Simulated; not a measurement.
The calculation used an electronic-structure code, DFT PBE, scalar-relativistic, plane waves, PAW. Settings: cutoff 420 eV, Γ-centred meshes spaced at most about 0.3 Å⁻¹, and about 0.25 Å⁻¹ or finer for metals (2π included), Gaussian smearing. No spin polarisation.

Each guess is relaxed in cell and atoms at zero pressure, on a coarse mesh first where it starts far from rest and then on a converged one. The steps can't lower the symmetry of the start, but it can rise. Energies are static (0 K, no zero-point motion).

Two unrelaxed guesses for Sn₄F:

Guess 1.

```cif
data_structure
_symmetry_space_group_name_H-M 'I-43m'
_symmetry_Int_Tables_number 217
_cell_length_a 6.8312
_cell_length_b 6.8312
_cell_length_c 6.8312
_cell_angle_alpha 90.000
_cell_angle_beta 90.000
_cell_angle_gamma 90.000
_cell_volume 318.78
loop_
_atom_site_label
_atom_site_type_symbol
_atom_site_symmetry_multiplicity
_atom_site_Wyckoff_symbol
_atom_site_fract_x
_atom_site_fract_y
_atom_site_fract_z
_atom_site_occupancy
Sn1 Sn 8 c 0.17200 0.17200 0.17200 1
F1 F 2 a 0.00000 0.00000 0.00000 1
```

Guess 2.

```cif
data_structure
_symmetry_space_group_name_H-M 'P-6m2'
_symmetry_Int_Tables_number 187
_cell_length_a 4.5823
_cell_length_b 4.5823
_cell_length_c 7.1146
_cell_angle_alpha 90.000
_cell_angle_beta 90.000
_cell_angle_gamma 120.000
_cell_volume 129.38
loop_
_atom_site_label
_atom_site_type_symbol
_atom_site_symmetry_multiplicity
_atom_site_Wyckoff_symbol
_atom_site_fract_x
_atom_site_fract_y
_atom_site_fract_z
_atom_site_occupancy
Sn1 Sn 2 g 0.00000 0.00000 0.15544 1
Sn2 Sn 1 d 0.33333 0.66667 0.50000 1
Sn3 Sn 1 b 0.00000 0.00000 0.50000 1
F1 F 1 e 0.66667 0.33333 0.00000 1
```

Problem. Where do they end, and which end is lower?

Solution. Guess 1 ends lower, by 0.34 eV/atom. Guess 1: I-43m at 31.9 Å³/atom → Im-3m at 25.9 Å³/atom; Guess 2: P-6m2 at 25.9 Å³/atom → P-6m2 at 34.8 Å³/atom. Counting Sn atoms around F (those within 1.25 times the shortest such distance or 1.15 times the sum of covalent radii, 1.27 where that leaves under three; the shortest distance is added where it exceeds 1.18 times the sum of covalent radii), the end of guess 1 has F 8 from 2.8 Å and the end of guess 2 has F 6 from 3.1 Å. End of guess 1. Conventional cell: a = 6.375 Å. Sn has 2 F at 2.76 Å and 6 Sn at 3.19 Å; around F lie 8 Sn at 2.76 Å (long against covalent radii, as for large ions). End of guess 2. Conventional cell: a = 4.756 Å, c = 8.892 Å. Around Sn on a site of symmetry 3m lie 1 Sn at 2.84 Å, 1 Sn at 3.03 Å and 3 F at 3.09 Å; around Sn on a site of symmetry -6m2 lie 3 Sn at 2.75 Å; F is surrounded by 6 Sn at 3.09 Å (long against covalent radii, as for large ions); 1 more site not described.

Ends held by symmetry can be saddle points. Neither end is the lowest form computed: that has space group P2_1/c (No. 14) and lies 170 meV/atom below the better end. Some types were kept out of the candidates beforehand, so the set may lack a known form.
